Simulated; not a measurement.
# Two states of Mn₃IrN

```
Ir Mn N
1.0
     3.92607    0.01792    0.07019
     0.01792    3.93821   -0.00728
     0.07019   -0.00728    3.88453
Ir Mn N
1 3 1
Direct
  0.00521 0.99721 0.95126
  0.95664 0.43262 0.52263
  0.51579 0.99038 0.53634
  0.42478 0.41741 0.00387
  0.51995 0.54170 0.48401
```

Single point with HSE06. Cutoff 420 eV, PAW datasets, 5×5×5 Γ-centred k mesh, fermi-dirac filling (width 0.1 eV).

State A: Mn2 up, Mn3 up, Mn4 down (collinear spin). State B: Ir1 up, Mn2 up, Mn3 up, Mn4 up (collinear spin).

Task: Compare the two self-consistent states.

Result: State A is lower by 147.9 meV an atom at zero smearing; in free energy at this smearing B lies +146.2 meV an atom from A.

| state | free energy (meV/atom) | largest moment in a small sphere (μB) | net moment (μB/cell) | gap on mesh (eV) | pressure (GPa) | largest force (eV/Å) |
| --- | --- | --- | --- | --- | --- | --- |
| A | 0.0 | 3.42 | 3.62 | metal | 24.2 | 4.67 |
| B | 146.2 | 3.42 | 11.64 | metal | 27.4 | 4.46 |

Origin: a strained cell with displaced atoms, so it need not be a known compound. Caveats: the k mesh is coarse if the cell is a metal; atoms or cell far from equilibrium; the exchange threshold is loose for a stress; the SCF threshold is loose for a stress.

Of two timed runs behind this (inputs of 5 atoms), the shorter took 7.7 min of wall time and the longer 14 min, on 2 threads (processor not recorded). The program was a development build.
